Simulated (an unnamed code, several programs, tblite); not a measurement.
Energy against volume for LuGaN₂, ordered on the rocksalt lattice (R-3m) with 4 atoms a cell, at fixed shape and fractional coordinates, computed by several methods (PBE and r2SCAN, where shown, with plane waves in the unnamed code); the cell shown is that of r2SCAN. With free coordinates or axes held, a curve is too stiff, and on another method's shape its minimum isn't the method's own volume. The symmetry is R-3m (No. 166, trigonal); conventional cell a = 3.218 Å, c = 15.201 Å, 11.36 Å³ an atom. Around Ga lie 6 N at 2.20 Å; around Lu lie 6 N at 2.30 Å; around N lie 3 Ga at 2.20 Å and 3 Lu at 2.30 Å. No spin polarisation and no zero-point or thermal motion; the cell was built from a prototype and may be hypothetical. Energies count from each curve's lowest point; fits are third-order Birch-Murnaghan.

```
Ga Lu N
1.0
     1.60905    0.92899    5.06700
    -1.60905    0.92899    5.06700
     0.00000   -1.85797    5.06700
Ga Lu N
1 1 2
Direct
  0.00000 0.00000 0.00000
  0.50000 0.50000 0.50000
  0.25638 0.25638 0.25638
  0.74362 0.74362 0.74362
```

**Question.** GFN2-xTB (tblite), on the shape of the cell shown, as a cluster of 108 atoms at the zone centre, gives
```
V (Å³/atom)  E (meV/atom)
      9.998          0.64
     10.679          0.00
     11.361         28.88
     12.043         78.63
     12.724        143.79
```
What equilibrium volume and bulk modulus follow?

**Answer.** V₀ = 10.34 Å³ an atom and B₀ = 122 GPa.

GFN1-xTB (tblite), on the shape of the cell shown, as a cluster of 108 atoms at the zone centre:
```tsv
V (Å³/atom)	E (meV/atom)
9.998	39.92
10.679	6.68
11.361	0.00
12.043	13.70
12.724	35.92
```
The points scatter about the fit by more than 0.3 meV an atom, so no fit is quoted.

r2SCAN, on the shape of its own relaxed cell:

| V (Å³/atom) | E (meV/atom) |
| --- | --- |
| 10.679 | 29.49 |
| 11.020 | 6.98 |
| 11.361 | 0.00 |
| 11.702 | 6.26 |
| 12.043 | 23.79 |

V₀ = 11.36 Å³ an atom and B₀ = 207 GPa.

PBE, on the shape of its own relaxed cell:

| V (Å³/atom) | E (meV/atom) |
| --- | --- |
| 10.971 | 27.02 |
| 11.322 | 6.40 |
| 11.672 | 0.00 |
| 12.022 | 5.74 |
| 12.372 | 21.75 |

V₀ = 11.67 Å³ an atom and B₀ = 184 GPa.

light PBE (260 eV and a coarse mesh), on the shape of the cell shown:
```
V (Å³/atom)  E (meV/atom)
     10.452         78.72
     10.907         15.59
     11.361         17.95
     11.816          0.00
     12.270         27.48
     12.724         44.79
```
The points scatter about the fit by more than 0.3 meV an atom, since at so low a cutoff the number of plane waves jumps with the volume, so no fit is quoted.

Wall times, where recorded: PBE single point in the unnamed code (11 runs, 4 atoms), 0.56 to 2.4 s each on 2 threads; r2SCAN single point in the unnamed code (5 runs, 4 atoms), 5.4 to 6.7 s each on 2 threads. They ran on Arm Neoverse V2. The hosts were shared, so the times are rough. The unnamed code was a development build.
